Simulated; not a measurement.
**Slab of fcc Ag (111), 5 layers**

The slab is cut from the fcc crystal, the stable phase, as relaxed on PAW files (17.29 Å³/atom), with 16 Å of vacuum and a dipole correction:

```
Ag
1.0
     2.90255    0.00000    0.00000
    -1.45128    2.51369    0.00000
     0.00000    0.00000   25.47970
Ag
5
Direct
  0.83333 0.16667 0.31398
  0.16667 0.83333 0.40699
  0.50000 0.50000 0.50000
  0.83333 0.16667 0.59301
  0.16667 0.83333 0.68602
```

Computed with an electronic-structure code; functional r²SCAN, scalar-relativistic. Settings: a Γ-centred 13×13×1 k mesh, Fermi–Dirac smearing of 0.1 eV, no spin polarisation. Methods: LAPW: all electrons, basis error target 1 meV/atom; PAW: frozen-core files, cutoff 500 eV.

The bulk energy comes from a cell in the slab's orientation on a 13×13×5 mesh. The surface energy is (E(slab) − N·E(bulk))/2A at zero smearing, the mean of both faces; thin slabs carry quantum-size effects.

The PAW files were made under PBE. The cell is 1×1, so reconstructions are forbidden, and in slabs of four or five layers the relaxations can be far larger than at a real surface.

Problem. As cut, the LAPW slab lies 0.831 eV above 5 atoms of bulk. What surface energy is that?

Solution. Over two faces of 7.30 Å² it is 56.9 meV/Å², and times 16.02 J/m² per eV/Å² that gives γ = 0.912 J/m².

Problem. What do relaxation and the other method give, and what work function comes out?

Solution. 

| method | γ as cut (J/m²) | γ relaxed (J/m²) | Φ as cut (eV) | Φ relaxed (eV) |
| --- | --- | --- | --- | --- |
| LAPW | 0.912 | 0.913 | 4.39 | 4.39 |
| PAW | 0.911 | 0.911 | 4.39 | 4.39 |

Problem. How do the spacings between the planes relax?

Solution. From the bottom face up: d12 -0.3 % of 2.370 Å, d23 0.0 % of 2.370 Å, d34 0.0 % of 2.370 Å, d45 -0.3 % of 2.370 Å.

Problem. What changes if the images along the normal are cut off in place of the dipole correction?

Solution. LAPW then gives: no gap, work function 4.39 eV; PAW: no gap, work function 4.39 eV.

Problem. A field of 0.2 V/Å is applied along the normal, atoms held. What follows?

Solution. LAPW finds an induced dipole of 0.1038 e·Å a cell (PAW 0.1039), that is 12.88 Å for 4πα over the area, against 9.46 Å between the outer atoms.

Problem. A 3d core hole is made on one atom of each kind in every 1×1 cell (PAW hole dataset, neutral cell, valence without spin). What does it cost by layer?

Solution. layer 1 371.03 eV, layer 2 371.32 eV, layer 3 371.30 eV. Shifts between layers mean more than the absolute values, and a whole layer of holes screens otherwise than one hole.

Problem. In the relaxed 1×1 cell, replace the outer, then the middle Ag by Cd, which changes a whole layer. What shift does this Z+1 picture give?

Solution. E(outer) − E(middle) = -0.25 eV by LAPW and -0.25 eV by PAW; a positive value puts the surface line at higher binding energy.

Timing: 15 timed runs behind this (inputs of 3 to 5 atoms) needed 8.5 s to 2.5 min of wall time each (median 62 s), on 2 threads of Arm Neoverse V1. Launch command: `dft run input.yaml --threads 2 --pin off --max-ram 4096MiB --backend cpu --events-out ev --progress --plain --runs-dir out`. The hosts were shared with other jobs. The program was a development build.
